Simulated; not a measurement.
This HfSn₂Se₆ structure is the end of a relaxation. The cell was found from a structure generator's guess, not taken from experiment.

The calculation used an electronic-structure code, DFT PBE, scalar-relativistic, plane waves, PAW. Cutoff 420 eV, Γ-centred mesh, Gaussian smearing, no spin polarisation.

```
Hf Sn Se
1.0
     3.83760    0.00000    0.00000
    -1.91880    3.32346    0.00000
     0.00000    0.00000   21.15223
Hf Sn Se
1 2 6
Cartesian
  0.0000 0.0000 0.0000
  0.0000 0.0000 7.0400
  0.0000 0.0000 14.1122
  0.0000 2.2156 1.5478
  0.0000 2.2156 8.6457
  0.0000 2.2156 15.7178
  1.9188 1.1078 5.4344
  1.9188 1.1078 12.5065
  1.9188 1.1078 19.6044
```

Formation energies are uncorrected and refer to the elements' standard structures at the same level. The references include grey tin.

Task: Find its symmetry and describe it.

Result: P-3m1 (No. 164), with Hf and Sn ordered on cadmium iodide sites. Conventional cell: a = 3.838 Å, c = 21.152 Å. Around Hf lie 6 Se at 2.70 Å; Sn has 6 Se at 2.74 Å; Se on its first site has 3 Hf at 2.70 Å; around Se on its second site lie 3 Sn at 2.74 Å; 1 more site not described.

Task: What is its formation energy per atom?

Result: −0.672 eV/atom. Whether it is stable depends on the other phases of the system, which aren't compared here.

Task: Is it a metal?

Result: No, the gap on the 12×12×2 mesh is 0.45 eV.

The last run used a 12×12×2 mesh (in the run's order of axes) for its 9-atom cell and Gaussian smearing of 0.02 eV. No dispersion correction is applied, so the spacing and binding between layers, chains or molecules are poorly described. Spin–orbit coupling, which can matter for Hf, is left out. Kohn–Sham gaps at this level usually fall short of measured ones. The reference form of Se is held partly by dispersion forces, which this level lacks. Symmetry constrained the relaxation, so the result can be a saddle point.

Wall-clock times with 9 atoms in the input, where recorded: PBE single point, 9 s; PBE cell relaxation (2 runs), 2.5 to 8 min each. They ran on one thread of Intel Xeon at 2.7 GHz. Launch command: `dft run input.yaml --threads 1 --pin off --max-ram 2560MiB --backend cpu --events-out ev --progress --plain --runs-dir out`. This isn't a like-for-like benchmark. The hosts were shared with other jobs. The program was a development build.
